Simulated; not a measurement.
Theory: DFT PBE, scalar-relativistic, plane waves, PAW. All cells share a 420 eV cutoff and Γ-centred k meshes spaced at most about 0.3 Å⁻¹ (about 0.25 or finer for metals, 2π included). No spin polarisation in the final relaxations.

Each of these unrelaxed guesses is relaxed in cell and atoms within its symmetry. A guess keeps its type if space group and coordination stay and the shape of the cell changes little (axis ratios within about 15 %, angles within 6°); the volume may change.

1. Cu2H3

```
Cu H
1.0
     3.50939    0.00000    0.00000
    -1.75469    3.03922    0.00000
     0.00000    0.00000    4.30940
Cu H
2 3
Direct
  0.66667 0.33333 0.50000
  0.33333 0.66667 0.00000
  0.00000 0.00000 0.74540
  0.00000 0.00000 0.25460
  0.66667 0.33333 0.00000
```

2. SnCl3

```
Sn Cl
1.0
    -2.33455    2.33455    5.19044
     2.33455   -2.33455    5.19044
     2.33455    2.33455   -5.19044
Sn Cl
1 3
Direct
  0.50000 0.50000 0.00000
  0.00000 0.00000 0.00000
  0.75000 0.25000 0.50000
  0.25000 0.75000 0.50000
```

3. As3O2

```
As O
1.0
    -2.13835    2.43241    4.38811
     2.13835   -2.43241    4.38811
     2.13835    2.43241   -4.38811
As O
3 2
Direct
  0.00000 0.00000 0.00000
  0.25360 0.50000 0.75360
  0.74640 0.50000 0.24640
  0.69700 0.19700 0.50000
  0.30300 0.80300 0.50000
```

4. In3GaP4

```
In Ga P
1.0
     3.95671    0.00000    0.00000
     0.00000    3.95671    0.00000
     0.00000    0.00000   11.19127
In Ga P
3 1 4
Direct
  0.00000 0.00000 0.00000
  0.50000 0.50000 0.25000
  0.50000 0.50000 0.75000
  0.00000 0.00000 0.50000
  0.00000 0.00000 0.25000
  0.50000 0.50000 0.50000
  0.00000 0.00000 0.75000
  0.50000 0.50000 0.00000
```

Problem. Which keep their type?

Solution. Guesses 2 and 4 keep their type.

```
guess  kept  start group  end group  V start (Å³/atom)  V end  b/a and c/a, end over start  nearest neighbours start  nearest neighbours end
    1    no        P-6m2      P-6m2                9.2    8.8                   1.00, 2.15              Cu 8/9, H 11           Cu 3/6, H 3/4
    2   yes       I4/mmm     I4/mmm               28.3   23.6                   1.00, 1.13              Cl 12, Sn 12            Cl 12, Sn 12
    3    no         Immm       Immm               18.3   17.5                   0.89, 0.57                As 4, O 12            As 2/12, O 2
    4   yes       P4/mmm     P4/mmm               21.9   20.3                   1.00, 1.00           Ga 6, In 6, P 6         Ga 6, In 6, P 6
```

Neighbours count within 15 % of an atom's shortest distance; end groups are read at 0.02 Å (0.05 Å in metals).

Weakly bound directions are ill-defined at this level, which has no dispersion term (SnCl3 I4/mmm, As3O2 Immm). In SnCl3 I4/mmm, As3O2 Immm an odd number of electrons in the primitive cell allows no gap without spin; a larger cell or a magnetic state could open one. A magnetic state wasn't ruled out in cells without spin, among them Cu2H3 P-6m2, SnCl3 I4/mmm, As3O2 Immm. Cells relaxed within their symmetry can be saddle points.

In counts of neighbours, a slash parts the counts of unlike sites.

Cost: 4 of the runs behind this (PBE cell relaxation; inputs of 4 to 8 atoms) took 54 s to 5.8 min of wall time each, on one thread of various Arm Neoverse and Intel Xeon processors. Launch command: `dft run input.yaml --threads 1 --pin off --max-ram 2560MiB --backend cpu --events-out ev --progress --plain --runs-dir out`. The hosts were shared with other jobs. The program was a development build.
